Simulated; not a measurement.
**Formation energy of ThMn2Si2 (ThCr2Si2-type structure)**

The computed numbers are results of PBE, scalar-relativistic (collinear spin) in a plane-wave PAW code at 420 eV, Γ-centred 10×10×5 mesh, 0.05 eV Gaussian smearing. The datasets are the program's generated set soft_2.

The start was a prototype's sites filled with these elements; the Crystallography Open Database holds the compound in this structure.

The structure is tetragonal, space group I4/mmm (No. 139). The conventional cell has a = 3.982 Å, b = 3.982 Å, c = 10.418 Å, α = 90.00°, β = 90.00°, γ = 90.00°. Th (site symmetry 4/mmm) is surrounded by 8 Si at 3.10 Å and 8 Mn at 3.28 Å. Mn (site symmetry -4m2) is surrounded by 4 Si at 2.38 Å. Si (site symmetry 4mm) is surrounded by 4 Mn at 2.38 Å and 1 Si at 2.59 Å. (Neighbours are counted to 15 % beyond the shortest distance.)

The elements were computed in their standard states with the same datasets, cutoff and functional (metals past bismuth relaxed, though not below 94.5 % of their measured volumes, the rest of the way estimated from pressure and bulk modulus). The compound's run is antiferromagnetic, with site spin moments Mn 1.76, -1.76; Si -0.05, 0.05 μB. Total energies depend on the potentials used, so only differences within one code and one set of settings carry meaning.

Energy of the relaxed cell (10 atoms, smearing extrapolated to zero): -44612.130 eV. Elements, in eV/atom: Th -13233.677, Mn -3898.849, Si -635.810.

**Question.** What is the formation energy?

**Answer.** [-44612.130 − (2 × -13233.677 + 4 × -3898.849 + 4 × -635.810)] / 10 = -0.61 eV/atom, or -59 kJ per mole of atoms.

The value is for 0 K, without zero-point energy. A negative value shows stability against the elements alone, not against other compounds or structures.

Scalar-relativistic only: spin–orbit splittings of the heavy atoms' levels are missing. The run wasn't fully tested for a lower electronic state. Site moments are of spin, integrated over atomic spheres.

Time and hardware: 6 of the runs behind this (inputs of 10 atoms) took 1.9 to 4.1 min of wall time each (median 2.3 min), on 4 threads of Arm Neoverse V2. Launch command: `dft run input.yaml --threads 4 --pin off --max-ram 8192MiB --backend cpu --events-out ev --progress --plain --runs-dir out`. The hosts were shared, so the times are rough. The program was a development build.
